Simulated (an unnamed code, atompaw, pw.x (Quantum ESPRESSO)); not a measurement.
**Equation-of-state test of one PAW (atompaw) potential (vanadium (V))**

| Item | Value |
| --- | --- |
| Element | vanadium (V) |
| Generator | atompaw 4.2.0.5 |
| Type | PAW |
| Functional | PBE |
| Relativity | scalar-relativistic |
| Frozen core | [Ne] |
| Valence charge | 13 |
| Reference configuration | 3s2 3p6 3d3 4s2 4p0 |
| Partial waves | 3s (bound): rc 1.45 bohr; 4s (bound): rc 2.00 bohr; 3p (bound): rc 1.30 bohr; 4p (bound, empty): rc 2.00 bohr; 3d (bound): rc 2.00 bohr; 3d channel at 0.05 Ry: rc 2.00 bohr; 4f channel at -0.1 Ry: rc 2.00 bohr |
| Local potential | ultrasoft scheme with l = 4 at -0.5 Ry, radius 1.85 bohr |
| Core correction | smooth core density matched at 1.95 bohr |
| Augmentation charge | sinc compensation charge, radius 1.65 bohr; PAW radius 2.00 bohr; waves and projectors: custom polynom gramschmidtortho |

Crystal test: bcc V in pw.x 7.5, no spin, 15³ k-points, Fermi–Dirac smearing 0.01 Ry, cutoffs 100/900 Ry. The reference is all-electron LAPW (unnamed code) with the same functional, mesh and smearing; V0 and B0 come from Birch–Murnaghan fits to the pressures at five volumes. Errors are pseudo minus all-electron; Δ is the rms difference of the E(V) curves that follow from these fits, minima aligned, over ±6 % about the mean V0. Mesh and smearing are coarse, so the numbers serve the comparison and aren't converged zero-temperature values; the lattice is a test structure that the element need not adopt.

```
V (Å³/atom)  P all-electron (GPa)  P pseudo (GPa)
     12.758                 11.27           11.29
     13.093                  5.78            5.81
     13.429                  0.92            0.86
     13.765                 -3.39           -3.45
     14.100                 -7.21           -7.26
```

All-electron: a0 = 3.000 Å (V0 = 13.50 Å³/atom), B0 = 179.4 GPa.

Pseudopotential: mean pressure error (GPa): -0.02; a0 (Å): 3.000; a0 error (%): -0.01; B0 error (%): +0.5; Δ (meV/atom): 0.1.

Problem. At the middle volume, how do free energy and pressure move when the wave cutoff is lowered (ecutrho held at 900 Ry)?

Solution.

```
cutoff (Ry)  shift of F (meV/atom)  shift of P (GPa)
         45                  +94.1             -0.97
         60                  +60.1             -2.10
         80                   +3.7             -0.47
```

The run at the middle volume (120 k-points, 8 iterations) took about 26 s on one core of a shared host (Intel(R) Xeon(R) 6975P-C, 192 threads, 378 GiB, load 25).
